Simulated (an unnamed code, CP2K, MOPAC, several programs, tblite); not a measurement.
Energy against volume for In3GaN4 as one 8-atom ordering (Amm2) on the zincblende lattice, at fixed shape and fractional coordinates, computed by several methods (PBE and r2SCAN, where shown, with plane waves in the unnamed code); the cell shown is that of r2SCAN. With free coordinates or axes held, a curve is too stiff, and on another method's shape its minimum isn't the method's own volume. It is orthorhombic, Amm2 (No. 38); a = 3.442 Å, b = 6.898 Å, c = 9.770 Å in the conventional setting, 14.50 Å³ an atom. Ga is surrounded by 4 N at 1.97–2.04 Å; In is surrounded by 4 N at 2.12–2.20 Å; In is surrounded by 4 N at 2.11–2.16 Å; N is surrounded by 2 Ga at 2.04 Å and 2 In at 2.20 Å; N is surrounded by 1 Ga at 1.97 Å and 3 In at 2.16 Å; N is surrounded by 4 In at 2.11–2.12 Å. All values are calculated for a non-magnetic cell, which may be hypothetical. Energies count from each curve's lowest point; fits are third-order Birch-Murnaghan.

```
Ga In N
1.0
     3.44168    0.00000    0.00000
     0.00000    3.44907    4.88514
     0.00000   -3.44907    4.88514
Ga In N
1 3 4
Direct
  0.00000 0.99856 0.99856
  0.50000 0.00040 0.49993
  0.50000 0.49993 0.00040
  0.00000 0.49937 0.49937
  0.50000 0.11081 0.11081
  0.00000 0.11733 0.64855
  0.00000 0.64855 0.11733
  0.50000 0.62506 0.62506
```

GFN2-xTB (tblite), on the shape of the cell shown, as a cluster of 96 atoms at the zone centre:
```csv
V (Å³/atom),E (meV/atom)
12.758,2.48
13.628,0.00
14.497,30.41
15.367,84.03
16.237,149.41
```
The points scatter about a smooth fit, so no fit is quoted.

r2SCAN, on the shape of its own relaxed cell:
```csv
V (Å³/atom),E (meV/atom)
13.628,27.57
14.062,6.50
14.497,0.00
14.932,5.82
15.367,21.95
```
V₀ = 14.50 Å³ an atom and B₀ = 150 GPa.

PM7 (MOPAC), on the shape of the cell shown, as a cluster of 96 atoms at the zone centre:
```
V (Å³/atom)  E (meV/atom)
     12.758        179.88
     13.628         32.94
     14.497          0.00
     15.367         58.49
     16.237        175.16
```
The points scatter about a smooth fit, so no fit is quoted.

**Question.** PBE, on the shape of its own relaxed cell, gives
```
V (Å³/atom)  E (meV/atom)
     14.060         24.89
     14.509          5.90
     14.958          0.00
     15.407          5.18
     15.855         19.67
```
What equilibrium volume and bulk modulus follow?

**Answer.** V₀ = 14.96 Å³ an atom and B₀ = 131 GPa.

PBE/DZVP (CP2K), on the shape of the cell shown:

| V (Å³/atom) | E (meV/atom) |
| --- | --- |
| 12.758 | 213.99 |
| 13.628 | 76.64 |
| 14.497 | 11.60 |
| 15.367 | 0.00 |
| 16.237 | 25.41 |

V₀ = 15.17 Å³ an atom and B₀ = 130 GPa.

Wall times, where recorded: PBE single point in the unnamed code (5 runs, 8 atoms), 5.1 to 5.4 s each on 2 threads; r2SCAN single point in the unnamed code (5 runs, 8 atoms), 16 to 18 s each on 2 threads. They ran on Arm Neoverse V2. Each time covers all that its run computed. The hosts were shared with other jobs. The unnamed code was a development build.
